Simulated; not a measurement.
This is a single-point calculation with a PAW code on MoOTe (Janus 1T monolayer); the level of theory is PBE. The cell was relaxed with r2SCAN and then strained, so it isn't that functional's minimum.

```yaml
crystal:
  lattice:
    - [3.2287902937, 0.0, 0.0]
    - [-1.6143951469, 2.7962144178, 0.0]
    - [0.0, 0.0, 29.9731591336]
  atoms:
    - { symbol: Mo, position: [0.0, 0.0, 0.3125316802] }
    - { symbol: O, position: [0.3333333333, 0.6666666667, 0.3426671695] }
    - { symbol: Te, position: [0.6666666667, 0.3333333333, 0.2456070974] }
  periodic: [true, true, false]
kpoints:
  mp_grid: { grid: [12, 12, 1] }
  band_path:
    path: [[0.0, 0.0, 0.0], [0.5, 0.0, 0.0], [0.3333333333, 0.3333333333, 0.0]]
    npoints: 1
hamiltonian:
  xc: pbe
scf:
  occupations: { method: fermi_dirac, width: 0.02 }
  n_extra_bands: 4
output:
  forces: true
  stress: true
  eigenvalues: true
```

The output follows, shortened, with numbered blanks.
```
Pseudopotential: Mo, paw, valence charge 14, recommended cutoff 420 eV (normal)
Pseudopotential: O, paw, valence charge 6, recommended cutoff 420 eV (normal)
Pseudopotential: Te, paw, valence charge 16, recommended cutoff 420 eV (normal)
Functional definition: PBE
  parameter kappa = 0.804
  parameter beta = 0.06672455060314922
  exchange = pbe_x(kappa = kappa, mu = beta*pi^2/3)
  correlation = pbe_c(beta = beta)
Crystal: 3 atoms, lattice volume = 270.609 Å³
Basis set: ecut = 420 eV, 5381 PW (Γ)
Bands: 22, of which v1, the nominal top of the filled ones, is band 18 counted from 1 (17 counted from 0)
Symmetry: 6 space group operations
Space group: P3m1 (ITA 156)
k-points: 19 of 144 (time reversal used)
NSCF: frozen V_eff on 3 k-points
SCF converged after 8 iterations
Free energy (F): -12502.869962 eV
Internal energy: -12502.869036 eV  (E = F + TS)
E sigma→0 (E₀):  -12502.869499 eV
Entropy (-TS):   -0.000926 eV (-0.309 meV/atom)
[1]
--- Forces (eV/Å), atoms counted from 1 ---
  atom   1  Mo      0.00000      0.00000      0.09238
  atom   2  O       0.00000      0.00000      0.23274
  atom   3  Te      0.00000      0.00000    -0.32513
--- 2D stress c σ (N/m, compression-positive) ---
[2]
--- Band table (eV; the first three rows and the last of 19) ---
[3]
```

The rows of the band table are 0: (0, 0, 0) = Γ, 1: (0, 0.083, 0), 2: (0, 1/6, 0), 18: (1/3, 1/3, 0) = K.

Q: Fill in the blanks. They hold the Fermi energy and the band table, the stress.

A:
```
[1]
Fermi energy:    -4.375078 eV
[2]
        0.830913       0.000000       0.000000
        0.000000       0.830913       0.000000
        0.000000       0.000000       0.000000
  P = ½ c Tr σ = 0.8309 N/m
[3]
  k-point 0: bands = […, -10.4886, -10.4886, -8.8356, -5.0705, -5.0705, -4.2059, -3.4020, -3.4020, -1.7563, -0.6485]
  k-point 1: bands = […, -10.4535, -10.4324, -8.6832, -5.3959, -5.2239, -4.4115, -3.3252, -3.2734, -1.6173, -0.8613]
  k-point 2: bands = […, -10.2856, -10.2663, -8.3498, -6.4359, -5.5117, -4.7188, -3.3100, -3.0912, -1.7684, -1.2272]
  k-point 18: bands = […, -10.4657, -10.1404, -9.1384, -8.7076, -7.9933, -4.6165, -4.4192, -4.1673, -2.0827, -0.3615]
```
Only the leading digits can be foreseen; the rest is this run's record.

PBE gives no gap: the lowest nominally empty band dips 0.21 eV below the top of the last filled one (its bottom at K, the top at Γ), so the cell is a metal or semimetal at this level. Edges are sought over the mesh and the listed points. The mean in-plane stress at these positions is +0.83 N/m, compression counted positive. The largest force is 0.33 eV/Å.

Command: `dft run input.yaml --threads 4 --pin off --max-ram 5529MiB --backend cpu --events-out ev --progress --plain --runs-dir out`.

Q: It took 5.3 s on 4 threads of Arm Neoverse V1, with other jobs on the host. What peak of host memory did it reach?

A: About 0.59 GiB.

Values at 0 K without nuclear motion; spin polarisation is off, and the phase may be a hypothetical one.

No spin-orbit coupling is included; it can move band edges with weight on the heavy atoms by tenths of an eV.

Where bands overlap, v1 and c1 are numbered by the electron count and aren't everywhere filled or empty.
